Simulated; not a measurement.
# 5 guesses for TaHBr2 and where they end

Level of theory: DFT PBE, scalar-relativistic, plane waves, PAW. Settings: cutoff 420 eV, Γ-centred meshes spaced at most about 0.3 Å⁻¹, and about 0.25 Å⁻¹ or finer for metals (2π included), Gaussian smearing. Collinear spin in cells that started with moments and kept them past the coarse steps, no spin elsewhere.

Each guess was relaxed in cell and atoms at zero pressure, within the symmetry of its start. Temperature and zero-point effects are left out. Coordination counts Br or H atoms around Ta (for each partner element, those within 1.25 times its shortest distance or 1.15 times the sum of covalent radii, where it is the nearest in units of that sum or under 1.3).

```
guess     made from  start group  V start (Å³/atom)  end group  V end (Å³/atom)  coordination at the end  gap on mesh (eV)  largest moment (μB)  E over the lowest end (meV/atom)
    1   TlCdS2 type        P-3m1               18.8          ?                ?                        ?                 ?                    ?                                 ?
    2  CsAgCl2 type       P4/nmm               22.7     P4/nmm             28.5                     Ta 6                 0                    -                                 0
    3   MnZnS2 type         P3m1               26.0       P3m1             20.5                     Ta 4              0.07                    -                                25
    4  In2SbAs type          R3m               29.3        R3m             20.4                     Ta 4              0.17                    -                                40
    5  CrCoPt2 type       P4/mmm               23.4     P4/mmm             18.3                     Ta 8                 0                  0.9                               588
```

Guess 1 as it starts:

```cif
data_structure
_symmetry_space_group_name_H-M 'P-3m1'
_symmetry_Int_Tables_number 164
_cell_length_a 3.5983
_cell_length_b 3.5983
_cell_length_c 6.7228
_cell_angle_alpha 90.000
_cell_angle_beta 90.000
_cell_angle_gamma 120.000
_cell_volume 75.39
loop_
_atom_site_label
_atom_site_type_symbol
_atom_site_symmetry_multiplicity
_atom_site_Wyckoff_symbol
_atom_site_fract_x
_atom_site_fract_y
_atom_site_fract_z
_atom_site_occupancy
Ta1 Ta 1 a 0.00000 0.00000 0.00000 1
H1 H 1 b 0.00000 0.00000 0.50000 1
Br1 Br 2 d 0.33333 0.66667 0.24500 1
```

Problem. Predict the end of this guess and its energy over the lowest end.

Solution. It ends in space group P-3m1 (No. 164), with a = 3.278 Å, c = 7.355 Å, 17.1 Å³/atom and no gap; its coordination is Ta 6, without spin. It lies 45 meV/atom over the lowest end, within the noise of guess 4 and below guess 5. Counting Br or H atoms around Ta, this end and the lowest (guess 2) both have Ta 6.

```xyz
4
Lattice="3.2776 0.0000 0.0000 -1.6388 2.8385 0.0000 0.0000 0.0000 7.3552" Properties=species:S:1:pos:R:3 pbc="T T T"
Ta    0.0000    0.0000    0.0000
H     0.0000    0.0000    3.6776
Br    0.0000    1.8923    1.9046
Br    1.6388    0.9462    5.4505
```

The zero of energy is the elements' standard structures at the same level (H₂ as a molecule); no fitted shifts are applied. The references include crystalline Br.

Problem. Is the lowest end bound against the elements?

Solution. No: its formation energy is +0.19 eV/atom. A positive value: parting into the elements would lower its energy.

For metals, differences of a few meV/atom aren't resolved. Weakly bound directions are ill-defined at this level, which has no dispersion term (P4/nmm, P3m1, R3m), and this can change margins and order among such cells. Spin–orbit coupling, which can matter for Ta, is left out. Kohn–Sham gaps at this level usually fall short of measured ones. The zero gap of P-3m1 may come from the functional, which often closes small gaps, or the cell may be a true semimetal. A magnetic state wasn't ruled out in cells without spin, among them P4/nmm, P3m1, R3m. The reference form of Br is held partly by dispersion forces, which this level lacks. With hydrogen, zero-point motion can shift formation energies by some tens of meV/atom. Another magnetic order may lie lower. Cells relaxed within their symmetry can be saddle points. A lower structure may well exist outside this small set. Some candidate types were left out of the draw beforehand, so a known form may be missing.

Time and hardware: 5 of the runs behind this (PBE cell relaxation; inputs of 4 to 8 atoms) needed 67 s to 3.9 min of wall time each (median 2.9 min), on one thread of Arm Neoverse V1. Launch command: `dft run input.yaml --threads 1 --pin off --max-ram 2560MiB --backend cpu --events-out ev --progress --plain --runs-dir out`. The hosts were shared, and the program was a development build.
